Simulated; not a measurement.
**BC5: competing structures**

These are results of DFT PBE, scalar-relativistic, plane waves, PAW, not measurements. All cells share a 420 eV cutoff and Γ-centred k meshes spaced at most about 0.3 Å⁻¹ (about 0.25 or finer for metals, 2π included). No spin polarisation.

Formation energies are uncorrected and refer to the elements' standard structures at the same level.

All energies are static (0 K, no zero-point motion). Larger cells and other orderings weren't all tried, so the list isn't exhaustive. Weakly bound directions are ill-defined at this level, which has no dispersion term (Cmmm, P-62m at 9.5 Å³/atom, P-6m2, P6/mmm, P-62m at 11.1 Å³/atom), and this can change margins and order among such cells. In Cmmm, P-62m at 9.5 Å³/atom, P-6m2, P6/mmm, P-62m at 11.1 Å³/atom and others an odd number of electrons in the primitive cell allows no gap without spin; a larger cell or a magnetic state could open one. The reference form of C is held partly by dispersion forces, which this level lacks.

Invented guesses were relaxed alike, and ends that match in structure were merged. ΔE counts from the first row. Coordination counts C atoms around B (those within 1.25 times the shortest such distance or 1.15 times the sum of covalent radii; the shortest distance is added where it is long for a bond). The ends were matched against large subsets of the Crystallography Open Database and the Materials Project, so a missing match doesn't prove that a structure is unreported.

| # | reached from | type and space group | atoms | Å³/atom | coordination | ΔE (meV/atom) | gap on mesh (eV) | in databases |
| --- | --- | --- | --- | --- | --- | --- | --- | --- |
| 1 | random cell | Cmmm (No. 65) | 6 | 12.1 | B 2 | 0 | 0.00 | no match |
| 2 | random cell | P-62m (No. 189) | 6 | 9.5 | B 2 | 379 | 0.00 | no match |
| 3 | MgCd5 type (P-6m2) | P-6m2 (No. 187) | 6 | 9.9 | B 6 | 535 | 0.00 | no match |
| 4 | TbRh5 type (P6/mmm) | P6/mmm (No. 191) | 6 | 11.2 | B 6 | 1089 | 0.00 | no match |
| 5 | CeMg5 type (P-62m) | P-62m (No. 189) | 6 | 11.1 | B 6 from 1.9 Å | 1737 | 0.00 | no match |
| 6 | random cell | F-43m (No. 216) | 6 | 8.4 | B 16 from 2.5 Å | 2294 | 0.00 | no match |

The lowest: Space group Cmmm (No. 65), orthorhombic, a = 3.971 Å, b = 4.372 Å, c = 8.357 Å. Around B lie 2 C at 1.53 Å; C on a site of symmetry m2m has 1 C at 1.32 Å and 1 B at 1.53 Å; around C on a site of symmetry 2mm lie 2 C at 1.32 Å; around C on a site of symmetry mmm lie 2 C at 1.32 Å. Its energy over the elements is +1.60 eV/atom. It can't be a ground state, since the elements alone are lower. An observed structure of this formula, if there is one, may be missing.

```cif
data_structure
_symmetry_space_group_name_H-M 'Cmmm'
_symmetry_Int_Tables_number 65
_cell_length_a 3.9710
_cell_length_b 4.3723
_cell_length_c 8.3572
_cell_angle_alpha 90.000
_cell_angle_beta 90.000
_cell_angle_gamma 90.000
_cell_volume 145.10
loop_
_atom_site_label
_atom_site_type_symbol
_atom_site_symmetry_multiplicity
_atom_site_Wyckoff_symbol
_atom_site_fract_x
_atom_site_fract_y
_atom_site_fract_z
_atom_site_occupancy
B1 B 2 b 0.50000 0.00000 0.00000 1
C1 C 4 i 0.50000 0.34879 0.00000 1
C2 C 4 h 0.66668 0.00000 0.50000 1
C3 C 2 d 0.00000 0.00000 0.50000 1
```

The second: Space group P-62m (No. 189), hexagonal, a = 3.610 Å, c = 5.030 Å. Around B lie 2 C at 1.49 Å; around C on a site of symmetry m2m lie 2 C at 1.56 Å; C on a site of symmetry 3m has 1 B at 1.49 Å and 3 C at 1.56 Å. Counting C atoms around B, the first and the second both have B 2. The first holds C–C chains (shortest 1.32 Å); the second holds C–C units of three or more atoms (shortest 1.56 Å). Cells relaxed within their symmetry can be saddle points. Some candidate types were left out of the draw beforehand, so a known form may be missing.
